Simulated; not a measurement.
## A trial form of Cd₃Se₂

All numbers below come from DFT PBE, scalar-relativistic, plane waves, PAW. Cutoff 420 eV, Gaussian smearing, Γ-centred meshes. Cell and atoms relax first on a coarse mesh, the cell is then made exact in the group found at 0.06 to 0.08 Å, and last on a converged mesh; the steps can't lower the symmetry of their start. No spin polarisation.

The guess for Cd₃Se₂ was made by a generator: species swapped into a database cell of B3Ru2 (P6_3/mmc, No. 194), with Cd on the B sites and Se on the Ru sites. The dimensions are guesses.

```cif
data_structure
_symmetry_space_group_name_H-M 'P 1'
_symmetry_Int_Tables_number 1
_cell_length_a 3.9821
_cell_length_b 3.9821
_cell_length_c 17.5625
_cell_angle_alpha 90.000
_cell_angle_beta 90.000
_cell_angle_gamma 120.000
_cell_volume 241.18
loop_
_atom_site_label
_atom_site_type_symbol
_atom_site_fract_x
_atom_site_fract_y
_atom_site_fract_z
_atom_site_occupancy
Cd1 Cd 0.33333 0.66667 0.97220 1
Cd2 Cd 0.66667 0.33333 0.47220 1
Cd3 Cd 0.33333 0.66667 0.52780 1
Cd4 Cd 0.66667 0.33333 0.02780 1
Cd5 Cd 0.33333 0.66667 0.75000 1
Cd6 Cd 0.66667 0.33333 0.25000 1
Se1 Se 0.33333 0.66667 0.13985 1
Se2 Se 0.66667 0.33333 0.63985 1
Se3 Se 0.33333 0.66667 0.36015 1
Se4 Se 0.66667 0.33333 0.86015 1
```

Formation energies are uncorrected and refer to the elements' standard structures at the same level.

Task: Where does the relaxation end?

Result: The symmetry stays P6_3/mmc (No. 194). The volume per atom grows by 4.4 %, from 24.1 to 25.2 Å³. The shortest distance goes from 2.50 Å (Cd–Cd) to 2.86 Å (Cd–Se). Conventional cell: a = 3.985 Å, c = 18.309 Å. Cd on a site of symmetry 3m is surrounded by 3 Se at 2.86 Å, 3 Cd at 3.17 Å and 1 Cd at 3.49 Å; Cd on a site of symmetry -6m2 has 6 Se at 2.92 Å and 2 Cd at 3.49 Å; Se is surrounded by 6 Cd at 2.86–2.92 Å.

```cif
data_structure
_symmetry_space_group_name_H-M 'P6_3/mmc'
_symmetry_Int_Tables_number 194
_cell_length_a 3.9851
_cell_length_b 3.9851
_cell_length_c 18.3090
_cell_angle_alpha 90.000
_cell_angle_beta 90.000
_cell_angle_gamma 120.000
_cell_volume 251.81
loop_
_atom_site_label
_atom_site_type_symbol
_atom_site_symmetry_multiplicity
_atom_site_Wyckoff_symbol
_atom_site_fract_x
_atom_site_fract_y
_atom_site_fract_z
_atom_site_occupancy
Cd1 Cd 4 f 0.33333 0.66667 0.94042 1
Cd2 Cd 2 d 0.33333 0.66667 0.75000 1
Se1 Se 4 f 0.33333 0.66667 0.15218 1
```

Task: How does it come out in energy, and is it a metal?

Result: The energy over the elements is −0.22 eV/atom. The gap on the 12×12×2 mesh of the 10-atom cell is 0 eV (a metal).

The last run used Gaussian smearing of 0.10 eV. The reference form of Se is held partly by dispersion forces, which this level lacks. A structure relaxed within its symmetry needn't be a true minimum. Another cell of the same search, in P6_3/mmc, lies 167 meV/atom lower, so this cell isn't the stable form at this level.

Cost: 3 of the runs behind this (PBE cell relaxation; inputs of 10 atoms) needed 83 s to 5.2 min of wall time each, on one thread of Arm Neoverse V1. Launch command: `dft run input.yaml --threads 1 --pin off --max-ram 2560MiB --backend cpu --events-out ev --progress --plain --runs-dir out`. The hosts were shared, so the times are rough. The program was a development build.
